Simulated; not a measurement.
The elements of this relaxed trial crystal are hidden behind letters.

```
lattice vectors (Å)
   3.3400    0.0000    0.0000
  -1.6700    2.8925    0.0000
   0.0000    0.0000    5.1959
fractional positions
X 0.6667 0.3333 0.5485
Z 0.0000 0.0000 0.0612
Q 0.6667 0.3333 0.9648
Q 0.0000 0.0000 0.4255
```

Computed with DFT PBE, scalar-relativistic, plane waves, PAW. Settings of the last relaxation (4-atom cell): 420 eV, 12×12×6 k points, Gaussian smearing of 0.02 eV, no spin polarisation.

```
Space group                                : P3m1 (No. 156)
Conventional cell                          : a = 3.340 Å, c = 5.196 Å
Volume per atom                            : 12.55 Å³
Density                                    : 3.31 g/cm³
Energy over the elements                   : −1.413 eV/atom
Gap on the 12×12×6 mesh of the 4-atom cell : 3.16 eV
```

Energies are uncorrected and count from the elements' standard states at the same level.

Question: X is a d-block element of period 4, Z is a p-block element of period 3 and Q is a p-block element of period 2. Which elements are they?

Answer: X = Sc, Z = Al, Q = N, so the formula is ScAlN2. Density times volume gives a mean mass of 3.31 × 12.55/1.6605 = 25.0 u per atom, and this set has 25.0 u. Around Sc lie 3 N at 2.03 Å, 1 N at 2.16 Å, 1 N at 3.03 Å and 6 Al at 3.18–3.29 Å; around Al lie 4 N at 1.89–1.99 Å, 6 Sc at 3.18–3.29 Å and 1 N at 3.30 Å; around N on its first site lie 3 Al at 1.99 Å and 1 Sc at 2.16 Å; 1 more site not described. Other sets within the hints have nearly the same mass, so mass alone doesn't settle it; this one was computed.

Kohn–Sham gaps at this level usually fall short of measured ones. This cell was reached by moving the atoms of another relaxed cell at random and relaxing again, last within the group found; it had no such test of its own.

Wall-clock times with 4 atoms in the input, where recorded: PBE single point, 6.8 s; PBE cell relaxation (2 runs), 45 s to 1.9 min each. They ran on one thread of Intel Xeon at 2.5 GHz (Skylake/Cascade Lake). Launch command: `dft run input.yaml --threads 1 --pin off --max-ram 2560MiB --backend cpu --events-out ev --progress --plain --runs-dir out`. Each time covers all that its run computed. The hosts were shared, so the times are rough. The program was a development build.
